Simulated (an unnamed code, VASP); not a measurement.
## Mn in VASP and in the unnamed code

```
Mn
1.0
     2.43400    0.00000    0.00000
    -1.21700    2.10791    0.00000
     0.00000    0.00000    7.83778
Mn
4
Direct
  0.00000 0.00000 0.00000
  0.00000 0.00000 0.50000
  0.33333 0.66667 0.25000
  0.66667 0.33333 0.75000
```

Alike in both runs: functional LDA; k mesh 14 × 14 × 4; occupations fermi-dirac, width 0.1 eV; no spin polarisation.

The unnamed code relaxed the structure, and its values are those at the end. VASP's run is a single point on that final structure, the one shown.

```csv
,VASP,unnamed code
version,VASP 6.6.1,unnamed code
potentials or method,"VASP PAW LDA potentials, release 64 (Mn_pv)","plane waves (420 eV) with PAW, scalar-relativistic"
plane-wave cutoff (eV),520,420
valence electrons in the cell,52,60
```

VASP gave:

| Property | Result |
| --- | --- |
| pressure (GPa) | 0.4 |

Problem. Which values does the unnamed code return?

Solution. Pressure (GPa): 0.0.

The two sets of potentials don't hold the same shells in valence. The unnamed code warned: «pseudo_functional_mismatch».

Caveats: the run has no spin polarisation. Spin polarisation is off, so any magnetic state and its effect on volume and gap are missing.

Time and hardware:

- unnamed code: 39 s of wall time on 2 threads of an Arm Neoverse N1.

Each run was timed once on a host shared with other jobs, which can slow it. The unnamed code's time covers its whole relaxation, of 8 steps. The unnamed code was a development build.
